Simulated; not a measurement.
input.yaml

```yaml
crystal:
  lattice:
    - [3.077037471, 0.0, 0.0]
    - [-1.5385187355, 2.6647926183, 0.0]
    - [0.0, 0.0, 4.6958290275]
  atoms:
    - { symbol: As, position: [0.3333333333, 0.6666666667, 0.25] }
    - { symbol: As, position: [0.6666666667, 0.3333333333, 0.75] }
hamiltonian:
  xc: pbe
  pseudopotentials:
    kind: paw_fr
    paw:
      As: "pseudopotentials/As.paw"
basis:
  ecutwfc: 420
  fft_grid_basis: typed
kpoints:
  mp_grid: { grid: [12, 12, 7], shift: [0, 0, 0] }
magnetization:
  noncollinear: true
  spin_orbit: true
scf:
  occupations: { method: fermi_dirac, width: 0.1 }
```

and its output:

```
Engine: dft, x86_64-unknown-linux-gnu
Pseudopotentials: kind: paw_fr
Pseudopotential: As, paw_fr, valence charge 15, recommended cutoff 420 eV (normal) 
Functional definition: PBE
  parameter kappa = 0.804
  parameter beta = 0.06672455060314922
  exchange = pbe_x(kappa = kappa, mu = beta*pi^2/3)
  correlation = pbe_c(beta = beta)
non-collinear run that drives no moment, with spin-orbit: no starting moment large enough to seed its density (crystal.atoms[].spin), no starting occupations that ask for one, no magnetisation constraint and no magnetic field, so the semilocal B_xc is pinned to zero
Crystal: 2 atoms, lattice volume = 38.504 Å³
Basis set: ecut = 420 eV, 747 PW (Γ)
Bands: 38, of which v1, the nominal top of the filled ones, is band 30 counted from 1 (29 counted from 0)
Symmetry: 24 space group operations + 24 with time reversal
Magnetic group: BNS 194.264 (UNI 1494), of the structure as read, at distance tolerance 3.4e-5 Å
k-points: 76 of 1008
Projection manifold: j_resolved (fully-relativistic pseudo-atomic orbitals)
Non-local potential: As, projectors of the file, l = 0: 2, l = 1: 4, l = 2: 6, l = 3: 2
PAW form: soft (Blöchl's): semilocal exchange-correlation on the pseudo side does not see the compensation charge
PAW one-centre angular grid: As, 590 points (default); XC on 64 Gauss nodes
Initial density: superposition of atomic densities (chi_scale 0.1, normalization cell)
Initial wavefunctions: pseudopotential atomic-orbital guess
Functional: x = pbe(κ = 0.804, μ = 0.2195149727645171), c = pbe(β = 0.06672455060314922)
SCF iter   1: F=—  HF=-9711.548875 eV  |F-HF|=—  |Δ(HF+E_count)|=         —  Δρ=9.94e-3  dr2=3.64e-2  dr2_m=0.00e0 (ungated)  ethr=3.10e-3  |M|=0.00e0 ∫|m|=0.00e0 μB  |m|>n=0.0e0 m-floor=0.0e0 τ_xc=0.0e0  β_m=0.30  ⟨swp⟩=8.4  Hψ=6765  notcnv=0  defer=4
SCF iter   2: F=—  HF=-9711.545610 eV  |F-HF|=—  |Δ(HF+E_count)|=   3.26e-3  Δρ=8.04e-3  dr2=2.45e-2  dr2_m=0.00e0 (ungated)  ethr=1.21e-4  |M|=0.00e0 ∫|m|=0.00e0 μB  |m|>n=0.0e0 m-floor=0.0e0 τ_xc=0.0e0  β_m=0.49  ⟨swp⟩=1.0  Hψ=1751  notcnv=0  defer=6
SCF iter   3: F=—  HF=-9711.539572 eV  |F-HF|=—  |Δ(HF+E_count)|=   6.04e-3  Δρ=1.48e-3  dr2=8.60e-4  dr2_m=0.00e0 (ungated)  ethr=8.18e-5  |M|=0.00e0 ∫|m|=0.00e0 μB  |m|>n=0.0e0 m-floor=0.0e0 τ_xc=0.0e0  β_m=0.77  ⟨swp⟩=2.0  Hψ=1945  notcnv=0  defer=6
SCF iter   4: F=—  HF=-9711.539336 eV  |F-HF|=—  |Δ(HF+E_count)|=   2.36e-4  Δρ=2.89e-4  dr2=3.48e-5  dr2_m=0.00e0 (ungated)  ethr=2.87e-6  |M|=0.00e0 ∫|m|=0.00e0 μB  |m|>n=0.0e0 m-floor=0.0e0 τ_xc=0.0e0  β_m=0.62  ⟨swp⟩=2.0  Hψ=2172  notcnv=0  defer=6
SCF iter   5: F=—  HF=-9711.539280 eV  |F-HF|=—  |Δ(HF+E_count)|=   5.54e-5  Δρ=9.07e-5  dr2=1.04e-6  dr2_m=0.00e0 (ungated)  ethr=1.16e-7  |M|=0.00e0 ∫|m|=0.00e0 μB  |m|>n=0.0e0 m-floor=0.0e0 τ_xc=0.0e0  β_m=0.81  ⟨swp⟩=2.0  Hψ=2546  notcnv=0  defer=6
SCF iter   6: F=-9711.539281 eV  HF=-9711.539281 eV  |F-HF|=6.20e-8  |Δ(HF+E_count)|=   1.22e-7  Δρ=9.41e-6  dr2=3.53e-8  dr2_m=0.00e0 (ungated)  ethr=3.33e-10  |M|=0.00e0 ∫|m|=0.00e0 μB  |m|>n=0.0e0 m-floor=0.0e0 τ_xc=0.0e0  ⟨swp⟩=3.0  Hψ=3924  notcnv=0
SCF 1 converged in 6 iterations: F = -9711.539281 eV  dr2 = 3.53e-8
SCF converged after 6 iterations
Magnetization: |M| = 0.0000 μB,  M = (+0.0000, +0.0000, +0.0000) μB
Absolute magnetization: 0.0000 μB (∫|m|)
  site 0: m = (+0.0000, +0.0000, +0.0000) μB, |m| = 0.0000 μB  (R = 1.21 Å)
  site 1: m = (+0.0000, +0.0000, +0.0000) μB, |m| = 0.0000 μB  (R = 1.21 Å)
Free energy (F): -9711.539281 eV
Harris-Foulkes:  -9711.539281 eV  (|F-HF|=6.20e-8)
Internal energy: -9711.504620 eV  (E = F + TS)
E sigma→0 (E₀):  -9711.521950 eV
Entropy (-TS):   -0.034661 eV (-17.330 meV/atom)
Fermi energy:    12.328089 eV
--- Per-component energies (eV) ---
  E_band       = -416.352712
  E_kinetic    = 203.665498
  E_local      = -2926.995119  (includes V_loc(G=0)·N_el)
  E_nonlocal   = -1341.560269
  E_hartree    = 1669.788158
  E_xc         = -158.390799
  E_vxc        = -158.293897  (∫ρ·V_xc dr)
  E_paw        = -3668.806087  (= ΣΔE_a)
  E_vpaw       = 467.244357  (= ΣTr[D̂ρ^β])
  E_aug_tail   = 0.000015  (compensation charges beyond the density's cutoff)
  E_ewald      = -3489.206018
  E_smearing   = -0.034661  (= −TS)
  E_closure    = 0.000000  (closes the sum)
  Σ components = -9711.539281   (vs F -9711.539281, Δ=0.00e0)
```

Launched by

```sh
dft run input.yaml --threads 1 --pin off --max-ram 3584MiB --backend cpu --events-out ev --progress --plain --runs-dir out
```

On 1 thread of Intel(R) Xeon(R) Platinum 8259CL CPU @ 2.50GHz (Skylake/Cascade Lake) (shared host) this took about 16 s of wall time and 15 s of CPU time.
